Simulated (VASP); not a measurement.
A run of VASP 6.6.1 is set up as follows.

The input INCAR:

```
SYSTEM = LiH
  ALGO = Normal
  EDIFF = 1E-6
  ENCUT = 520
  GGA = RE
  ISIF = 2
  ISMEAR = 0
  IVDW = 12
  LASPH = .TRUE.
  LCHARG = .FALSE.
  LREAL = .FALSE.
  LWAVE = .FALSE.
  NBANDS = 9
  NELM = 80
  PREC = Accurate
  SIGMA = 0.01
```

KPOINTS

```
k-points
0
G
  1 1 1
  0 0 0
```

File POSCAR:

```
LiH
1.0
    9.0000000000      0.0000000000      0.0000000000
    0.0000000000      9.0000000000      0.0000000000
    0.0000000000      0.0000000000     11.0000000000
Li H
1 1
Direct
    0.5014444400      0.5023333300      0.4305590900
    0.5014444400      0.5023333300      0.5756227300
```

Potentials or basis: VASP PAW PBE potentials, release 64 (Li_sv, H).

Launch:

```sh
$ cat potpaw_PBE.64/Li_sv/POTCAR potpaw_PBE.64/H/POTCAR > POTCAR
$ mpirun -np 1 vasp_gam > vasp.out
```

Question: What does it give for the largest force?

Answer: 0.150 eV/Å.

Question: What does it give for the gap between the frontier levels?

Answer: 2.70 eV.

Question: Predict the dispersion energy per atom.

Answer: -0.009 eV.

Forces on the atoms (eV/Å):
```
Li   0.000  0.000 -0.150
H    0.000  0.000  0.150
```

Caveat: the PAW data sets were made with another functional, which shifts forces and pressure a little. A hybrid or GW would open this gap; revPBE tends to underestimate it.

Timing: the revPBE+D3(BJ) single point behind this (2 atoms in its input) took 61 s of wall time on one MPI rank of Intel Xeon Platinum 8259CL (Skylake/Cascade Lake). The host was shared, so the time is rough.
